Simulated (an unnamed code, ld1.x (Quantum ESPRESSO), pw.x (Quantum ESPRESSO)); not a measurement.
pw.x on bcc Si: one setting changed

Potential: norm-conserving RRKJ (Kleinman–Bylander form), ld1.x (Quantum ESPRESSO) 7.5, PBEsol; core [Ne], reference 3s2 3p2; waves: 3p (bound): rc 1.55 bohr; 3d channel at 0.15 Ry: rc 1.40 bohr; 3s (bound): rc 1.35 bohr; local part: the s channel; core correction: a·sin(br)/r model core inside 1.20 bohr.

The reference run (k-mesh 15³, cutoffs 100/400 Ry, Fermi–Dirac 0.01 Ry, mixing_beta 0.4, conv_thr 1e-9, no spin) gives -0.47 GPa at 14.254 Å³/atom, where all-electron LAPW gives 0.14 GPa. This run, with its own iteration cap, changes input_dft to pbee, a wrong or extreme entry chosen on purpose.

```
&control
  calculation='scf', prefix='x', pseudo_dir='./', outdir='./tmp', tstress=.true., disk_io='none'
/
&system
  ibrav=0, nat=1, ntyp=1, ecutwfc=100, ecutrho=400, nbnd=9,
  occupations='smearing', smearing='fd', degauss=0.01, input_dft='pbee'
/
&electrons
  conv_thr=1e-09, mixing_beta=0.4, electron_maxstep=70
/
ATOMIC_SPECIES
Si 1.0 Si.UPF
CELL_PARAMETERS angstrom
  -1.52742158 1.52742158 1.52742158
  1.52742158 -1.52742158 1.52742158
  1.52742158 1.52742158 -1.52742158
ATOMIC_POSITIONS crystal
Si 0.0000 0.0000 0.0000
K_POINTS automatic
15 15 15 0 0 0
```

```bash
pw.x < Si.scf.in > Si.scf.out
```

How does the run end?

It converges in 6 iterations; the free energy moves by +51.54 eV/atom and the pressure by +114.98 GPa. The name is a misspelling that pw.x reads only in part, so most of exchange and correlation is missing and the result is not meaningful.

```
Exchange-correlation= PBEE
     Message from routine setup:
     using ibrav=0 with symmetry is DISCOURAGED, use correct ibrav instead
     lattice parameter (alat)  =       4.9994  a.u.
     unit-cell volume          =      96.1908 (a.u.)^3
     number of electrons       =         4.00
     number of Kohn-Sham states=            9
     kinetic-energy cutoff     =     100.0000  Ry
     charge density cutoff     =     400.0000  Ry
     scf convergence threshold =      1.0E-09
     Exchange-correlation= PBEE
     number of k points=   120  Fermi-Dirac smearing, width (Ry)=  0.0100
     iteration #  1     ecut=   100.00 Ry     beta= 0.40
     total energy              =      -5.30426805 Ry
     estimated scf accuracy    <       0.02111675 Ry
     iteration #  2     ecut=   100.00 Ry     beta= 0.40
     total energy              =      -5.30047948 Ry
     estimated scf accuracy    <       0.00519244 Ry
     iteration #  3     ecut=   100.00 Ry     beta= 0.40
     total energy              =      -5.30131260 Ry
     estimated scf accuracy    <       0.00001471 Ry
     iteration #  4     ecut=   100.00 Ry     beta= 0.40
     total energy              =      -5.30132336 Ry
     estimated scf accuracy    <       0.00000040 Ry
     iteration #  5     ecut=   100.00 Ry     beta= 0.40
     total energy              =      -5.30132348 Ry
     estimated scf accuracy    <          5.8E-09 Ry
     iteration #  6     ecut=   100.00 Ry     beta= 0.40
     the Fermi energy is    22.2008 ev
!    total energy              =      -5.30132348 Ry
     estimated scf accuracy    <          1.8E-10 Ry
     smearing contrib. (-TS)   =      -0.00181189 Ry
     The total energy is F=E-TS. E is the sum of the following terms:
     one-electron contribution =       4.79294799 Ry
     hartree contribution      =       0.01412198 Ry
     xc contribution           =      -0.02004391 Ry
     ewald contribution        =     -10.08653764 Ry
     convergence has been achieved in   6 iterations
          total   stress  (Ry/bohr**3)                   (kbar)     P=     1145.12
     Message from routine punch:
     Nothing written, as per user request (disk_io='none')
```

The run took about 12 s on one core of a shared host (Neoverse-V1, 32 threads, 247 GiB, load 27).
